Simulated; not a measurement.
A crystal relaxed with r2SCAN has space group R3m:H (No. 160) and a = 4.166 Å, c = 20.455 Å.

| atom | site | x | y | z |
| --- | --- | --- | --- | --- |
| Ga | 3a | 0.0000 | 0.0000 | 0.0001 |
| Xx | 3a | 0.3333 | 0.6667 | 0.1672 |
| As | 3a | 0.3333 | 0.6667 | 0.2963 |
| As | 3a | 0.0000 | 0.0000 | 0.1197 |

The r2SCAN gap is direct at Γ: 0.12 eV. With PBE the gap closes, the bands meeting at Γ. Meshes: r2SCAN 8×8×8, PBE 8×8×8.

Problem. Which element is Xx?
A. In
B. B
C. Al
D. Tl

Solution. A. Xx is In: an ordered 4-atom cell of InGaAs2 on the zincblende lattice (R3m). Ga has 4 As at 2.45–2.52 Å; In has 4 As at 2.59–2.64 Å; As has 3 Ga at 2.52 Å and 1 In at 2.64 Å; As has 1 Ga at 2.45 Å and 3 In at 2.59 Å.

Note: simulated data, non-magnetic, for a generated structure that need not be the stable one.

No spin-orbit coupling is included; it can move band edges with weight on the heavy atoms by tenths of an eV.

Wall time of the runs with 4 atoms in the input: PBE band structure, 18 s; PBE relaxation, 29 s; r2SCAN single point, 39 s; r2SCAN relaxation, 83 s. They ran on 2 threads of Arm Neoverse V1. Each time covers all that its run computed. The hosts were shared, and the program was a development build.
